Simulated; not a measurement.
All numbers below come from DFT PBE, scalar-relativistic, plane waves, PAW. All cells share a 420 eV cutoff and Γ-centred k meshes spaced about 0.3 Å⁻¹ or finer (0.25 for metals, 2π included). Collinear spin where magnetic atoms keep a moment.

A search over trial structures of MnRuN2 gave this relaxed cell. It has ferromagnetic moments up to 0.6 μB.

```
Mn Ru N
1.0
     3.00864    0.00000    0.00000
     0.00000    3.00864    0.00000
     0.00000    0.00000    4.67858
Mn Ru N
1 1 2
Direct
  0.00000 0.00000 0.00000
  0.50000 0.50000 0.50000
  0.00000 0.50000 0.21727
  0.50000 0.00000 0.78273
```

**Question.** Is this structure dynamically stable?

**Answer.** As far as tested, yes. The phonons on a 2×2×2 q mesh of the computed 4-atom cell show no imaginary mode. (Phonon run: 12×12×8 k mesh, Gaussian smearing of 0.10 eV.) The optical modes at Γ run from 168 to 638 cm⁻¹, and the highest mode on the mesh lies at 641 cm⁻¹. Around Mn lie 4 N at 1.82 Å; around Ru lie 4 N at 2.00 Å; N has 2 Mn at 1.82 Å and 2 Ru at 2.00 Å.

Phonons of metals hang on the k mesh and the smearing.

Wall time of the runs, where recorded: PBE cell relaxation (4 atoms), 13 min on one thread; PBE phonon run, 19 min on 3 threads. They ran on Intel Xeon at 2.7 GHz. Each time covers all that its run computed. The hosts were shared with other jobs. The program was a development build.
